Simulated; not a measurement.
## (110) slab of zincblende GaP, 28.8 Å thick as cut, bare faces

PAW, plane waves, no spin–orbit coupling unless named; atoms relaxed with PBEsol, the curve by HSE06. The curve holds the local part of the PAW potentials, so its shape inside matter depends on the files.

```xyz
32
Lattice="2.7192 -2.7192 0.0000 0.0000 0.0000 5.4385 -29.5867 -29.5867 0.0000" Properties=species:S:1:pos:R:3 pbc="T T T"
Ga  -18.2069  -23.6446    0.0356
Ga  -12.7609  -18.1980    0.0312
Ga   -7.3251  -12.7619    0.0320
Ga   -2.1859   -7.6235    5.0919
Ga  -20.9725  -26.4101    0.0524
Ga  -15.4811  -20.9188    0.0309
Ga  -10.0418  -15.4787    0.0322
Ga   -4.6191  -10.0557    0.0332
Ga  -23.3329  -26.0524    2.3687
Ga  -18.1941  -20.9128    2.7487
Ga  -12.7591  -15.4770    2.7511
Ga   -7.3125  -10.0298    2.7579
Ga  -20.9004  -23.6190    2.7492
Ga  -15.4780  -18.1963    2.7502
Ga  -10.0385  -12.7561    2.7524
Ga   -4.5479   -7.2643    2.7755
P   -25.1422  -25.1423    1.2404
P   -16.8416  -22.2795    1.3897
P   -11.4012  -16.8382    1.3915
P    -5.9697  -11.4063    1.3983
P   -19.5744  -25.0122    1.3801
P   -14.1207  -19.5581    1.3906
P    -8.6829  -14.1197    1.3930
P    -3.2545   -8.6903    1.4146
P   -22.2659  -24.9843    4.1299
P   -16.8368  -19.5554    4.1104
P   -11.3993  -14.1169    4.1110
P    -5.9453   -8.6627    4.1028
P   -19.5500  -22.2684    4.1145
P   -14.1190  -16.8368    4.1103
P    -8.6779  -11.3954    4.1113
P    -3.0961   -5.8141    3.9634
```

Planar mean of the electrostatic potential energy along the normal, from the vacuum level:

z (Å), v (eV) and a bar:
```
     0.00       0.00 ##############################
     0.29       0.00 ##############################
     0.73       0.00 ##############################
     1.02       0.00 ##############################
     1.31       0.00 ##############################
     1.74       0.00 ##############################
     2.03       0.00 ##############################
     2.32       0.00 ##############################
     2.76       0.00 ##############################
     3.05       0.00 ##############################
     3.34       0.00 ##############################
     3.63      -0.01 ##############################
     4.07      -0.04 ##############################
     4.36      -0.09 ##############################
     4.65      -0.22 #############################
     5.08      -0.77 ############################
     5.38      -1.73 ##########################
     5.67      -3.92 #####################
     6.10      -8.78 #########
     6.39     -10.67 ####
     6.68     -10.14 ######
     7.12      -7.45 ############
     7.41      -7.09 #############
     7.70      -8.15 ###########
     8.14     -11.62 ##
     8.43     -12.55 
     8.72     -11.18 ###
     9.01      -7.92 ###########
     9.44      -5.26 #################
     9.73      -7.60 ############
    10.02     -10.80 ####
    10.46     -12.03 #
    10.75      -9.95 ######
    11.04      -6.82 ##############
    11.48      -5.97 ################
    11.77      -8.85 #########
    12.06     -11.58 ##
    12.49     -11.63 ##
    12.79      -8.91 #########
    13.08      -5.93 ################
    13.51      -6.89 ##############
    13.80     -10.12 ######
    14.09     -12.13 #
    14.53     -10.73 ####
    14.82      -7.58 ############
    15.11      -5.45 #################
    15.40      -6.57 ##############
    15.84     -11.12 ###
    16.13     -12.29 #
    16.42     -11.05 ####
    16.85      -6.47 ###############
    17.14      -5.46 #################
    17.43      -7.72 ############
    17.87     -11.85 ##
    18.16     -12.09 #
    18.45      -9.99 ######
    18.89      -5.69 ################
    19.18      -6.01 ################
    19.47      -8.98 #########
    19.90     -12.23 #
    20.19     -11.55 ##
    20.49      -8.77 #########
    20.92      -5.38 #################
    21.21      -6.98 #############
    21.50     -10.20 ######
    21.79     -12.15 #
    22.23     -10.67 ####
    22.52      -7.50 ############
    22.81      -5.42 #################
    23.25      -8.19 ##########
    23.54     -11.19 ###
    23.83     -12.28 #
    24.26      -9.55 #######
    24.55      -6.40 ###############
    24.84      -5.48 #################
    25.28      -9.48 #######
    25.57     -11.90 ##
    25.86     -12.06 #
    26.30      -8.27 ##########
    26.59      -5.66 ################
    26.88      -6.08 ###############
    27.17      -9.07 ########
    27.60     -12.24 #
    27.89     -11.50 ###
    28.19      -8.67 #########
    28.62      -5.36 #################
    28.91      -7.09 #############
    29.20     -10.34 #####
    29.64     -12.23 #
    29.93     -10.55 #####
    30.22      -7.39 ############
    30.66      -5.67 ################
    30.95      -8.19 ##########
    31.24     -11.14 ###
    31.67     -11.88 ##
    31.96      -9.47 #######
    32.25      -6.23 ###############
    32.69      -6.16 ###############
    32.98      -9.51 #######
    33.27     -12.08 #
    33.56     -12.40 
    34.00      -9.32 ########
    34.29      -7.51 ############
    34.58      -7.08 #############
    35.01      -9.09 ########
    35.30     -10.66 #####
    35.59     -10.11 ######
    36.03      -5.72 ################
    36.32      -2.73 #######################
    36.61      -1.21 ###########################
    37.05      -0.35 #############################
    37.34      -0.15 ##############################
    37.63      -0.06 ##############################
    38.06      -0.02 ##############################
    38.36      -0.01 ##############################
    38.65       0.00 ##############################
    38.94       0.00 ##############################
    39.37       0.00 ##############################
    39.66       0.00 ##############################
    39.95       0.00 ##############################
    40.39       0.00 ##############################
    40.68       0.00 ##############################
    40.97       0.00 ##############################
    41.41       0.00 ##############################
    41.70       0.00 ##############################
```

(1) How far below the vacuum level do the top filled and the lowest empty level lie, by each functional?

Answers

(1) PBEsol: 5.29 and 4.31 eV (gap 0.98 eV, a 6×4×1 mesh); HSE06: 5.77 and 4.04 eV (gap 1.73 eV, a 4×3×1 mesh). Either level can be a surface state and not a band edge of the crystal.

Wall-clock times: PBEsol single point (2 atoms), 1 s on 7 threads; PBEsol relaxation (32 atoms), 6.4 s on one NVIDIA GB200 GPU, with 8 threads; HSE06 single point (2 runs, 2 to 32 atoms), 31 s to 4 min each on 7 to 8 threads, plus one NVIDIA GB200 GPU for one of the runs. They ran on 7 to 8 threads of Arm Neoverse V2 (where recorded), plus one NVIDIA GB200 GPU for 2 of the runs. The times give a sense of scale, and aren't a controlled comparison. Some hosts were shared, and the program was a development build.
